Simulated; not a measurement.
MgSe:

```
Mg Se
1.0
     3.05410    0.00000    0.00000
     0.00000    3.11211    0.00000
     0.00000    0.00000    4.87711
Mg Se
1 1
Direct
  0.00000 0.00000 0.00000
  0.00000 0.50000 0.50000
```

The cell was built by a generator and needn't be a form met in nature.

Base run:

```yaml
Program: an electronic-structure code
Functional: revPBE
Potentials_or_basis: built-in PAW
Cutoff: 420 eV
Density_cutoff: 1680 eV
k_mesh: 9 × 9 × 6
Occupations: fermi-dirac, width 0.05 eV
Spin: no spin polarisation
```

Its results: band gap on the k mesh none (metal or under the smearing width); pressure 0.9 GPa.

Problem. After a change of settings the same cell gave: band gap on the k mesh none (metal or under the smearing width); pressure -2.0 GPa. Which change was it?
A. functional from revPBE to PBE; occupations from fermi-dirac, width 0.05 eV to gaussian, width 0.029 eV
B. functional from revPBE to RPBE
C. functional from revPBE to BLYP
D. functional from revPBE to PBEsol

Solution. D.

PBEsol binds more tightly than revPBE, so the same cell stands under less pressure.

Caveats: the PAW data sets come from PBE, with cores solved anew for the run's functional, which leaves a small shift of forces and pressure; the potentials were made for another functional, which shifts forces and pressure (some runs).

Not every run made on this cell is shown here.

Cost: 13 timed runs behind this (inputs of 2 atoms) took 2.3 to 31 s of wall time each (median 6.5 s), on 1 to 2 threads of various AMD EPYC, Arm Neoverse and Intel Xeon processors, plus one NVIDIA H100 GPU for 4 of the runs. Of these: PBE single point (3 runs), 2.3 to 2.6 s each on 1 to 2 threads; PBEsol band structure, 6.8 s on 2 threads. Each time covers all that its run computed. The hosts were shared, and the program was a development build.
